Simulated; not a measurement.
**Li2TaO2 polymorphs, one row open**

Computed with an electronic-structure code, DFT PBE, scalar-relativistic, plane waves, PAW. All cells share a 420 eV cutoff and Γ-centred k meshes spaced at most about 0.3 Å⁻¹ (about 0.25 or finer for metals, 2π included). No spin polarisation.

All energies are static (0 K, no zero-point motion). Rows are sorted by volume; energies count from the lowest form computed. Coordination counts O atoms around Li and Ta (those within 1.25 times the shortest such distance or 1.15 times the sum of covalent radii). The table shows 6 of 7 forms computed.

```
row    form    source  atoms  coordination  V (Å³/atom)  gap on mesh (eV)  ΔE (meV/atom)
  1  P4/mmm  invented      5    Li 4, Ta 8          8.6                 0            521
  2  I4/mmm  invented      5    Li 4, Ta 8          8.7                 0            541
  3  I4/mmm  invented      5    Li 4, Ta 8          8.9                 0            845
  4  P6/mmm  invented      5    Li 2, Ta 6          9.7                 0              ?
  5   P-3m1  invented      5    Li 3, Ta 6         11.7                 0              0
  6  P4/mmm  invented      5    Li 2, Ta 4         12.6                 0            120
```

The cell of row 4:

```
Li Ta O
1.0
     3.91929    0.00000    0.00000
    -1.95964    3.39420    0.00000
     0.00000    0.00000    3.66050
Li Ta O
2 1 2
Cartesian
  0.0000 2.2628 1.8303
  1.9596 1.1314 1.8303
  0.0000 0.0000 0.0000
  0.0000 2.2628 0.0000
  1.9596 1.1314 0.0000
```

**Question.** Estimate the missing energy, and say where the row ranks.

**Answer.** 0.51 eV/atom, which puts it above row 6 and below row 1. Counting O atoms around Li and Ta, row 4 has Li 2, Ta 6 and the lowest form (row 5) has Li 3, Ta 6.

An observed structure of this formula, if there is one, may be missing.

The k mesh leaves some 4 meV/atom of noise in the energy of each metallic cell. No dispersion correction is applied, so the spacing and binding between layers, chains or molecules are poorly described (P-3m1), and this can change margins and order among such cells. These runs have no spin–orbit coupling, which can matter for Ta. In P-3m1, P4/mmm at 12.6 Å³/atom, P6/mmm, P4/mmm at 8.6 Å³/atom, I4/mmm at 8.7 Å³/atom and others an odd number of electrons in the primitive cell allows no gap without spin; a larger cell or a magnetic state could open one. A magnetic state wasn't ruled out in cells without spin, among them P-3m1, P4/mmm at 12.6 Å³/atom, P6/mmm, P4/mmm at 8.6 Å³/atom, I4/mmm at 8.7 Å³/atom and others. Cells relaxed within their symmetry can be saddle points. Some structure types and database cells were kept out of the candidates from the start, so a known form may be missing.

Row 4 has the same Ta coordination number as the lowest form, yet lies 0.51 eV/atom above it, so the count alone can't explain the penalty. The geometry can. Ta sits at the centre of a flat hexagon of O, which makes the O–O contacts as short as the Ta–O bonds, 2.2628 Å. That is far too close for oxide ions without an O–O bond, and closed-shell repulsion is probably a large part of the cost. The Li ions are equally close to one another, and each has only two O neighbours, in a line, to screen that repulsion. In P-3m1, six O atoms can instead surround Ta above and below its plane, which relieves the crowding.

Density isn't a sufficient guide either: the two most open cells are lowest, but row 6 lies above the denser row 5, and row 3 is the highest without being the densest. The ranking doesn't test stability against disproportionation into Ta metal and Ta(V) oxides, a plausible route for such strongly reduced tantalum.
